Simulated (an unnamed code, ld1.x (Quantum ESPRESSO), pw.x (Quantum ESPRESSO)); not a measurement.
tungsten (sc): variants of one PAW potential in the solid

ld1.x (Quantum ESPRESSO) 7.5 input, shortened:

```
&input
   title='W', zed=74., rel=1, dft='PBE', iswitch=3,
   config='[Xe] 4f14 5d4 6s2 6p0'
 /
 &inputp
   pseudotype=3, lpaw=.true., tm=.true., lloc=-1, rcloc=2.35,
   nlcc=.false.,
   which_augfun='BESSEL', rmatch_augfun=1.60
 /
6
6S  1  0   2.00   0.00  2.15  2.45  0.0
6S  1  0   0.00   3.00  2.15  2.45  0.0
5P  2  1   6.00   0.00  1.75  2.35  0.0
6P  3  1   0.00   0.00  1.75  2.35  0.0
5D  3  2   4.00   0.00  2.55  2.85  0.0
5D  3  2   0.00   0.50  2.55  2.85  0.0
 &test
   configts(1)='5p6 5d4 6s2 6p0'
 /
```

Crystal test: sc W in pw.x 7.5, no spin, 12³ k-points, Fermi–Dirac smearing 0.01 Ry, cutoffs set for each file from its atomic test. The reference is all-electron LAPW (unnamed code) with the same functional, mesh and smearing; V0 and B0 come from Birch–Murnaghan fits to the pressures at five volumes. Errors are pseudo minus all-electron; Δ is the rms difference of the E(V) curves that follow from these fits, minima aligned, over ±6 % about the mean V0. Mesh and smearing are coarse, so the numbers serve the comparison and aren't converged zero-temperature values; the lattice is a test structure that the element need not adopt.

All-electron: a0 = 2.638 Å (V0 = 18.36 Å³/atom), B0 = 216.4 GPa.

Base: The largest radius (2.85 bohr) exceeds half the bond length (2.50 bohr), so the spheres overlap, which is one possible source of error among others. This is a poor potential for the solid. Atomic configuration tests: 1 of 7 tests not solved or not reliable.

2 further variants are left out: they gave no file fit for a test, a broken result, the same result as the base, or pressures whose basis-set error rivals the error shown.

A dash in a converged row means that the minimum lies outside the volumes sampled.

| change | cutoffs (Ry) | pw.x | a0 (Å) | a0 error (%) | B0 error (%) | Δ (meV/atom) | mean pressure error (GPa) |
| --- | --- | --- | --- | --- | --- | --- | --- |
| base | 40/320 | converged | 2.622 | -0.62 | +1.6 | 16.1 | -3.79 |
| all radii scaled by about 1.04 (s 2.54, p 2.44, d 2.96 bohr, rcut 2.22/1.82/2.64); local potential all-electron potential smoothed inside 2.44 bohr (lloc = -1); augmentation BESSEL, radius 1.66 bohr | 40/320 | converged | 2.630 | -0.29 | +9.0 | 7.7 | -2.04 |
| all radii scaled by about 1.22 (s 3.00, p 2.88, d 3.48 bohr, rcut 2.62/2.14/3.12); local potential all-electron potential smoothed inside 2.88 bohr (lloc = -1); augmentation BESSEL, radius 1.96 bohr | 40/320 | failed after 3 of 5 volumes: no self-consistency to 1e-9 Ry within 70 iterations | – | – | – | – | – |
| all radii scaled by about 1.35 (s 3.30, p 3.16, d 3.84 bohr, rcut 2.90/2.36/3.44); local potential all-electron potential smoothed inside 3.16 bohr (lloc = -1); augmentation BESSEL, radius 2.16 bohr | 40/320 | converged | – | – | – | – | +31.80 |

Time and hardware: 4 of the runs behind this took 1.5 to 2.6 s of wall time each, on one thread of Arm Neoverse V1. The hosts were shared with other jobs.
